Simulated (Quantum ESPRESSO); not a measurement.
# PtS (Fm-3m) in Quantum ESPRESSO: reference runs

Reference runs on PtS: the cell as given and a disturbed copy, and energy against volume gives the equilibrium volume and stiffness.

All numbers are computed with Quantum ESPRESSO 7.5; they aren't measurements. Logs are shortened: lines on timing, memory, paths and dates and some standing lists are left out, and cuts for length are marked.

### Step 1. The crystal as given

It takes space group Fm-3m (No. 225, cubic). Conventional cell: a = 5.335 Å, b = 5.335 Å, c = 5.335 Å, α = 90.00°, β = 90.00°, γ = 90.00°. Around Pt (site symmetry m-3m) lie 6 S at 2.67 Å. S (site symmetry m-3m) is surrounded by 6 Pt at 2.67 Å.

The cell comes from a database or a generator and needn't be the stable form of this composition.

### Step 2. Single point, PBE

The input, pw.in:

```
&CONTROL
  calculation = 'scf'
  prefix = 'pwscf'
  outdir = './tmp'
  pseudo_dir = './pseudo'
  tprnfor = .true.
  tstress = .true.
  disk_io = 'low'
/
&SYSTEM
  ibrav = 0
  nat = 2
  ntyp = 2
  ecutwfc = 55
  ecutrho = 440
  nbnd = 18
  occupations = 'smearing'
  smearing = 'fd'
  degauss = 0.00367493
/
&ELECTRONS
  conv_thr = 4d-10
  electron_maxstep = 120
  mixing_beta = 0.5
/
ATOMIC_SPECIES
Pt   195.0840 pt_pbe_v1.4.uspp.F.UPF
S     32.0600 s_pbe_v1.4.uspp.F.UPF
CELL_PARAMETERS angstrom
   0.0000000000    2.6675501800    2.6675501800
   2.6675501800    0.0000000000    2.6675501800
   2.6675501800    2.6675501800    0.0000000000
ATOMIC_POSITIONS crystal
Pt     0.5000000000    0.5000000000    0.5000000000
S      0.0000000000    0.0000000000    0.0000000000
K_POINTS automatic
9 9 9 0 0 0
```

The input, pp_density.in:

```
&INPUTPP
  prefix = 'pwscf'
  outdir = './tmp'
  filplot = 'density.dat'
  plot_num = 0
/
&PLOT
  nfile = 1
  filepp(1) = 'density.dat'
  iflag = 3
  output_format = 6
  fileout = 'density.cube'
/
```

The input, pp_potential.in:

```
&INPUTPP
  prefix = 'pwscf'
  outdir = './tmp'
  filplot = 'potential.dat'
  plot_num = 11
/
&PLOT
  nfile = 1
  filepp(1) = 'potential.dat'
  iflag = 3
  output_format = 6
  fileout = 'potential.cube'
/
```

Potentials or basis: SSSP 1.3 efficiency PBE.

Command:

```console
> OMP_NUM_THREADS=1 pw.x -in pw.in > pw.out
> OMP_NUM_THREADS=1 pp.x -in pp_density.in > pp_density.out
> OMP_NUM_THREADS=1 pp.x -in pp_potential.in > pp_potential.out
```

pw.out:

```text
This program is part of the open-source Quantum ESPRESSO suite
     for quantum simulation of materials; please cite
[... 9 lines left out ...]
     --------------------
     sticks:   dense  smooth     PW     G-vecs:    dense   smooth      PW
     Sum        1531     769    241                39957    14163    2421

     Using Slab Decomposition

     bravais-lattice index     =            0
     lattice parameter (alat)  =       7.1290  a.u.
     unit-cell volume          =     256.1913 (a.u.)^3
     number of atoms/cell      =            2
     number of atomic types    =            2
     number of electrons       =        22.00
     number of Kohn-Sham states=           18
     kinetic-energy cutoff     =      55.0000  Ry
     charge density cutoff     =     440.0000  Ry
     scf convergence threshold =      4.0E-10
     mixing beta               =       0.5000
     number of iterations used =            8  plain     mixing
     Exchange-correlation=  SLA  PW   PBX  PBC
                           (   1   4   3   4   0   0   0)

     celldm(1)=   7.128965  celldm(2)=   0.000000  celldm(3)=   0.000000
     celldm(4)=   0.000000  celldm(5)=   0.000000  celldm(6)=   0.000000

     crystal axes: (cart. coord. in units of alat)
               a(1) = (   0.000000   0.707107   0.707107 )
               a(2) = (   0.707107   0.000000   0.707107 )
               a(3) = (   0.707107   0.707107   0.000000 )

     reciprocal axes: (cart. coord. in units 2 pi/alat)
               b(1) = ( -0.707107  0.707107  0.707107 )
               b(2) = (  0.707107 -0.707107  0.707107 )
               b(3) = (  0.707107  0.707107 -0.707107 )

     PseudoPot. # 1 for Pt read from file:
     pt_pbe_v1.4.uspp.F.UPF
     Pseudo is Ultrasoft + core correction, Zval = 16.0
     Generated by new atomic code, or converted to UPF format
     Using radial grid of  985 points,  6 beta functions with:
                l(1) =   0
                l(2) =   0
                l(3) =   1
                l(4) =   1
                l(5) =   2
                l(6) =   2
     Q(r) pseudized with  8 coefficients,  rinner =    1.300   1.300   1.300
                                                       1.300   1.300

     PseudoPot. # 2 for S  read from file:
     s_pbe_v1.4.uspp.F.UPF
     Pseudo is Ultrasoft + core correction, Zval =  6.0
     Generated by new atomic code, or converted to UPF format
     Using radial grid of  907 points,  6 beta functions with:
                l(1) =   0
                l(2) =   0
                l(3) =   1
                l(4) =   1
                l(5) =   2
                l(6) =   2
     Q(r) pseudized with  8 coefficients,  rinner =    1.300   1.300   1.300
                                                       1.300   1.300

     atomic species   valence    mass     pseudopotential
     Pt               16.00   195.08400     Pt( 1.00)
     S                 6.00    32.06000     S ( 1.00)

     48 Sym. Ops., with inversion, found

   Cartesian axes

     site n.     atom                  positions (alat units)
         1        Pt     tau(   1) = (   0.7071068   0.7071068   0.7071068  )
         2        S      tau(   2) = (   0.0000000   0.0000000   0.0000000  )

     number of k points=    35  Fermi-Dirac smearing, width (Ry)=  0.0037
                       cart. coord. in units 2pi/alat
        k(    1) = (   0.0000000   0.0000000   0.0000000), wk =   0.0027435
        k(    2) = (   0.0785674   0.0785674  -0.0785674), wk =   0.0219479
        k(    3) = (   0.1571348   0.1571348  -0.1571348), wk =   0.0219479
        k(    4) = (   0.2357023   0.2357023  -0.2357023), wk =   0.0219479
        k(    5) = (   0.3142697   0.3142697  -0.3142697), wk =   0.0219479
        k(    6) = (   0.1571348   0.0000000  -0.0000000), wk =   0.0164609
[... 27 lines left out ...]
        k(   34) = (  -0.0000000  -0.4714045   0.6285394), wk =   0.0658436
        k(   35) = (  -0.0785674  -0.3928371   0.7071068), wk =   0.0658436

     Dense  grid:    39957 G-vectors     FFT dimensions: (  48,  48,  48)

     Smooth grid:    14163 G-vectors     FFT dimensions: (  36,  36,  36)

     Initial potential from superposition of free atoms

     starting charge      21.5000, renormalised to      22.0000

     negative rho (up, down):  1.896E-01 0.000E+00
     Starting wfcs are   16 randomized atomic wfcs +    2 random wfcs

     Self-consistent Calculation

     iteration #  1     ecut=    55.00 Ry     beta= 0.50
     Davidson diagonalization with overlap
     ethr =  1.00E-02,  avg # of iterations =  5.2

     negative rho (up, down):  1.755E-01 0.000E+00

     total energy              =    -234.10574358 Ry
     estimated scf accuracy    <       1.49833418 Ry

     iteration #  2     ecut=    55.00 Ry     beta= 0.50
     Davidson diagonalization with overlap
     ethr =  6.81E-03,  avg # of iterations =  2.0

     negative rho (up, down):  1.789E-01 0.000E+00

     total energy              =    -234.53131248 Ry
     estimated scf accuracy    <       1.41263746 Ry

     iteration #  3     ecut=    55.00 Ry     beta= 0.50
     Davidson diagonalization with overlap
     ethr =  6.42E-03,  avg # of iterations =  1.0

     negative rho (up, down):  1.781E-01 0.000E+00

     total energy              =    -234.76066028 Ry
     estimated scf accuracy    <       0.00207485 Ry

     iteration #  4     ecut=    55.00 Ry     beta= 0.50
     Davidson diagonalization with overlap
     ethr =  9.43E-06,  avg # of iterations =  6.0

     negative rho (up, down):  1.782E-01 0.000E+00

     total energy              =    -234.76254623 Ry
     estimated scf accuracy    <       0.00057862 Ry

     iteration #  5     ecut=    55.00 Ry     beta= 0.50
     Davidson diagonalization with overlap
     ethr =  2.63E-06,  avg # of iterations =  2.0

     negative rho (up, down):  1.782E-01 0.000E+00

     total energy              =    -234.76262895 Ry
     estimated scf accuracy    <       0.00008773 Ry

     iteration #  6     ecut=    55.00 Ry     beta= 0.50
     Davidson diagonalization with overlap
     ethr =  3.99E-07,  avg # of iterations =  2.2

     negative rho (up, down):  1.783E-01 0.000E+00

     total energy              =    -234.76264927 Ry
     estimated scf accuracy    <       0.00000521 Ry

     iteration #  7     ecut=    55.00 Ry     beta= 0.50
     Davidson diagonalization with overlap
     ethr =  2.37E-08,  avg # of iterations =  2.6

     negative rho (up, down):  1.783E-01 0.000E+00

     total energy              =    -234.76265084 Ry
     estimated scf accuracy    <       0.00000009 Ry

     iteration #  8     ecut=    55.00 Ry     beta= 0.50
     Davidson diagonalization with overlap
     ethr =  3.99E-10,  avg # of iterations =  3.8

     negative rho (up, down):  1.783E-01 0.000E+00

     total energy              =    -234.76265092 Ry
     estimated scf accuracy    <          1.1E-09 Ry

     iteration #  9     ecut=    55.00 Ry     beta= 0.50
     Davidson diagonalization with overlap
     ethr =  4.99E-12,  avg # of iterations =  3.3

     negative rho (up, down):  1.783E-01 0.000E+00

     End of self-consistent calculation

          k = 0.0000 0.0000 0.0000 (  1807 PWs)   bands (ev):

   -40.2767 -40.2767 -40.2767  -2.4677   9.1184   9.1184   9.1474   9.1474
     9.1474   9.9951   9.9951   9.9951  12.7064  22.7108  22.7108  22.7108
    22.7344  25.5596

          k = 0.0786 0.0786-0.0786 (  1789 PWs)   bands (ev):

   -40.2779 -40.2769 -40.2769  -2.3471   8.4716   8.4716   8.4939   9.2375
     9.2375   9.8274  10.7895  10.7895  13.6238  21.1767  22.3255  22.3255
    23.6543  24.1655

          k = 0.1571 0.1571-0.1571 (  1781 PWs)   bands (ev):

   -40.2810 -40.2774 -40.2774  -2.0151   7.1047   7.7157   7.7157   9.4878
     9.4878   9.9263  11.9481  11.9481  15.1117  19.4621  20.9134  20.9134
    23.7441  23.7446

          k = 0.2357 0.2357-0.2357 (  1760 PWs)   bands (ev):

   -40.2845 -40.2778 -40.2778  -1.5742   5.8343   7.1780   7.1780   9.8010
     9.8010  10.1850  13.0472  13.0472  15.8378  18.6376  19.3712  19.3712
    23.8332  24.5256

          k = 0.3143 0.3143-0.3143 (  1769 PWs)   bands (ev):

   -40.2868 -40.2782 -40.2782  -1.2316   5.0595   6.9019   6.9019  10.0258
    10.0258  10.4324  13.8113  13.8113  15.4733  18.3499  18.3499  18.9826
    23.9682  23.9682

          k = 0.1571 0.0000-0.0000 (  1780 PWs)   bands (ev):

   -40.2778 -40.2772 -40.2772  -2.3112   7.8028   8.8707   8.8707   9.0496
     9.1673  10.3551  10.3551  10.5771  14.0525  21.5411  21.9621  22.0183
    22.0183  24.4978

          k = 0.2357 0.0786-0.0786 (  1787 PWs)   bands (ev):

   -40.2801 -40.2777 -40.2775  -2.0620   6.9945   8.1482   8.2343   9.1883
     9.4700  10.1431  11.0052  11.6589  15.3494  19.6591  20.6579  21.3509
    22.4510  25.2760

          k = 0.3143 0.1571-0.1571 (  1765 PWs)   bands (ev):

   -40.2834 -40.2783 -40.2781  -1.6737   6.1328   7.3328   7.5635   9.4565
     9.8262  10.2377  11.9428  12.7766  16.3149  17.8863  19.8970  20.3260
    23.0462  24.7858

          k = 0.3928 0.2357-0.2357 (  1768 PWs)   bands (ev):

   -40.2860 -40.2787 -40.2786  -1.3066   5.3813   6.9392   7.1111   9.7860
    10.0560  10.3940  12.9024  13.3259  16.2988  17.0942  19.3068  19.8458
    23.7034  24.4366

          k =-0.2357-0.3928 0.3928 (  1760 PWs)   bands (ev):

   -40.2867 -40.2791 -40.2785  -1.1853   5.1378   6.9162   6.9193  10.0101
    10.0433  10.4202  13.0239  13.6749  16.0510  17.3552  18.6616  19.8495
    23.9142  24.3371

          k =-0.1571-0.3143 0.3143 (  1768 PWs)   bands (ev):

   -40.2852 -40.2791 -40.2780  -1.4050   5.5608   6.9847   7.2213   9.8179
     9.9239  10.3396  12.2524  13.7768  16.3131  17.8528  18.8718  19.6298
    23.3492  24.7695

          k =-0.0786-0.2357 0.2357 (  1771 PWs)   bands (ev):

   -40.2823 -40.2785 -40.2774  -1.8022   6.4526   7.3028   7.8052   9.5229
     9.6789  10.1971  11.3181  13.0341  15.9967  18.7414  19.9397  20.0970
    22.9182  24.7393
[... 93 lines left out ...]
   -40.2858 -40.2804 -40.2789  -1.2181   5.5179   6.9564   7.1177   9.8353
    10.0715  10.3760  12.0644  12.9798  16.4872  17.0719  19.6402  20.1146
    23.7430  25.0501

          k = 0.4714 0.1571-0.0000 (  1762 PWs)   bands (ev):

   -40.2842 -40.2804 -40.2794  -1.4551   6.0937   7.6042   7.8478   9.3267
     9.9036  10.5337  10.7131  12.2260  14.5173  19.2802  19.9374  21.9319
    22.7069  25.9116

          k =-0.1571-0.4714 0.6285 (  1761 PWs)   bands (ev):

   -40.2850 -40.2815 -40.2799  -1.2635   6.1338   7.1221   7.4575   9.5801
    10.1525  10.3869  11.0561  11.8847  14.9824  18.8278  20.0479  21.3348
    23.7443  25.5905

          k =-0.0786-0.3928 0.5500 (  1766 PWs)   bands (ev):

   -40.2847 -40.2825 -40.2797  -1.1851   6.0204   7.0400   7.1638   9.8559
    10.0468  10.3773  11.1386  11.9921  15.9404  18.2561  20.0377  20.4987
    23.8819  25.2096

          k =-0.0000-0.3143 0.4714 (  1762 PWs)   bands (ev):

   -40.2844 -40.2819 -40.2791  -1.2656   5.8310   7.0518   7.3222   9.8459
    10.0643  10.4636  10.7728  12.8857  16.3466  17.7788  19.5655  20.4890
    23.2602  25.2768

          k =-0.0786-0.5500 0.7071 (  1753 PWs)   bands (ev):

   -40.2855 -40.2813 -40.2807  -1.2992   6.6302   7.5868   7.7704   9.4193
    10.1275  10.3753  10.4151  11.0700  13.4798  20.0193  20.7601  22.5746
    24.1322  25.7728

          k =-0.0000-0.4714 0.6285 (  1759 PWs)   bands (ev):

   -40.2848 -40.2826 -40.2805  -1.2189   6.7812   6.9120   7.4593   9.6010
    10.2533  10.4784  10.6564  10.9117  14.7227  19.5850  20.4615  21.1902
    24.7583  25.0265

          k =-0.0786-0.3928 0.7071 (  1758 PWs)   bands (ev):

   -40.2842 -40.2829 -40.2806  -1.1959   6.4739   7.0886   7.2224  10.0334
    10.1167  10.4507  10.4630  11.0777  15.8370  19.1226  19.8386  20.5759
    24.5703  25.6457

     the Fermi energy is    11.7676 ev

!    total energy              =    -234.76265092 Ry
     estimated scf accuracy    <          6.7E-11 Ry
     smearing contrib. (-TS)   =      -0.00060979 Ry
     internal energy E=F+TS    =    -234.76204113 Ry

     The total energy is F=E-TS. E is the sum of the following terms:
     one-electron contribution =     -57.68265194 Ry
     hartree contribution      =      41.61718775 Ry
     xc contribution           =     -65.15292579 Ry
     ewald contribution        =    -153.54365114 Ry

     convergence has been achieved in   9 iterations

     negative rho (up, down):  1.783E-01 0.000E+00

     Forces acting on atoms (cartesian axes, Ry/au):

     atom    1 type  1   force =     0.00000000    0.00000000    0.00000000
     atom    2 type  2   force =     0.00000000    0.00000000    0.00000000

     Total force =     0.000000     Total SCF correction =     0.000000

     Computing stress (Cartesian axis) and pressure

     negative rho (up, down):  1.783E-01 0.000E+00
          total   stress  (Ry/bohr**3)                   (kbar)     P=     -163.85
  -0.00111384   0.00000000   0.00000000         -163.85        0.00        0.00
   0.00000000  -0.00111384   0.00000000            0.00     -163.85        0.00
  -0.00000000  -0.00000000  -0.00111384           -0.00       -0.00     -163.85

=------------------------------------------------------------------------------=
   JOB DONE.
=------------------------------------------------------------------------------=
```

It took 30 s on 1 thread of Arm Neoverse V1, shared host; peak memory 0.18 GiB.

Results:

* Free energy: -3194.1086 eV
* Pressure: -16.4 GPa
* Band gap on the k mesh: none (metal or under the smearing width)

Caveat: so large a pressure means that the cell lies far from this level's equilibrium, or that cutoff or potentials fall short. Spin-orbit coupling is left out, which matters for the levels of Pt.

### Step 3. Single point, PBE (atoms moved at random, drawn with an rms of 0.05 Å)

pw.in: that of step 2 with these lines changed.

```diff
@@ -7,3 +7,3 @@
   tstress = .true.
-  disk_io = 'low'
+  disk_io = 'nowf'
 /
@@ -33,4 +33,4 @@
 ATOMIC_POSITIONS crystal
-Pt     0.5000000000    0.5000000000    0.5000000000
-S      0.0000000000    0.0000000000    0.0000000000
+Pt     0.5045450000    0.4918210000    0.4999600000
+S      0.0045660000    0.0069610000    0.0002910000
 K_POINTS automatic
```

Potentials or basis: SSSP 1.3 efficiency PBE.

Command:

```console
> OMP_NUM_THREADS=1 pw.x -in pw.in > pw.out
```

Wall time 3.5 min (1 thread of Arm Neoverse V1, shared host); peak memory 0.34 GiB.

The run converged. Its results:

* Free energy: -3194.1060 eV
* Pressure: -16.3 GPa
* Largest force: 0.088 eV/Å
* Band gap on the k mesh: none (metal or under the smearing width)

Forces in eV/Å, atoms in the order of the input:
```
Pt   0.063  0.001  0.062
S   -0.063 -0.001 -0.062
```

Stress tensor (GPa, compression positive):
```
-16.21   0.00   0.02
  0.00 -16.33   0.00
  0.02   0.00 -16.21
```

Levels at points of the mesh, in eV from the Fermi level:
```tsv
k point	band 7	band 8	band 9	band 10	band 11	band 12	band 13	band 14	band 15	band 16
(0.00, 0.00, 0.00)	-2.67	-2.64	-2.63	-1.73	-1.71	-1.70	0.93	10.69	10.92	10.94
```

### Step 4. Single point, PBE, 17.84 Å³/atom

pw.in: that of step 3 with these lines changed.

```diff
@@ -29,8 +29,8 @@
 CELL_PARAMETERS angstrom
-   0.0000000000    2.6675501800    2.6675501800
-   2.6675501800    0.0000000000    2.6675501800
-   2.6675501800    2.6675501800    0.0000000000
+   0.0000000000    2.6130951006    2.6130951006
+   2.6130951006    0.0000000000    2.6130951006
+   2.6130951006    2.6130951006    0.0000000000
 ATOMIC_POSITIONS crystal
-Pt     0.5045450000    0.4918210000    0.4999600000
-S      0.0045660000    0.0069610000    0.0002910000
+Pt     0.5000000000    0.5000000000    0.5000000000
+S      0.0000000000    0.0000000000    0.0000000000
 K_POINTS automatic
```

Command:

```console
> OMP_NUM_THREADS=1 pw.x -in pw.in > pw.out
```

Run time: 27 s. Hardware: 1 thread of Arm Neoverse V1, shared host; peak memory 0.17 GiB.

It converged, with:

```yaml
Free_energy: -3194.3117 eV
Pressure: -12.0 GPa
Band_gap_on_the_k_mesh: none (metal or under the smearing width)
```

### Step 5. Single point, PBE, 18.22 Å³/atom

pw.in: that of step 4 with these lines changed.

```diff
@@ -29,5 +29,5 @@
 CELL_PARAMETERS angstrom
-   0.0000000000    2.6130951006    2.6130951006
-   2.6130951006    0.0000000000    2.6130951006
-   2.6130951006    2.6130951006    0.0000000000
+   0.0000000000    2.6314977851    2.6314977851
+   2.6314977851    0.0000000000    2.6314977851
+   2.6314977851    2.6314977851    0.0000000000
 ATOMIC_POSITIONS crystal
```

Command:

```console
> OMP_NUM_THREADS=1 pw.x -in pw.in > pw.out
```

Run time: 27 s. Hardware: 1 thread of Arm Neoverse V1, shared host; peak memory 0.18 GiB.

The run converged. Its results:

- Free energy: -3194.2511 eV
- Pressure: -13.7 GPa
- Band gap on the k mesh: none (metal or under the smearing width)

### Step 6. Single point, PBE, 18.60 Å³/atom

pw.in: that of step 5 with these lines changed.

```diff
@@ -29,5 +29,5 @@
 CELL_PARAMETERS angstrom
-   0.0000000000    2.6314977851    2.6314977851
-   2.6314977851    0.0000000000    2.6314977851
-   2.6314977851    2.6314977851    0.0000000000
+   0.0000000000    2.6496466192    2.6496466192
+   2.6496466192    0.0000000000    2.6496466192
+   2.6496466192    2.6496466192    0.0000000000
 ATOMIC_POSITIONS crystal
```

Potentials or basis: SSSP 1.3 efficiency PBE.

Command:

```console
> OMP_NUM_THREADS=1 pw.x -in pw.in > pw.out
```

Wall time 28 s (1 thread of Arm Neoverse V1, shared host); peak memory 0.18 GiB.

It converged, with:

```
Free energy            : -3194.1830 eV
Pressure               : -15.1 GPa
Band gap on the k mesh : none (metal or under the smearing width)
```

[end of part 1 of 2]
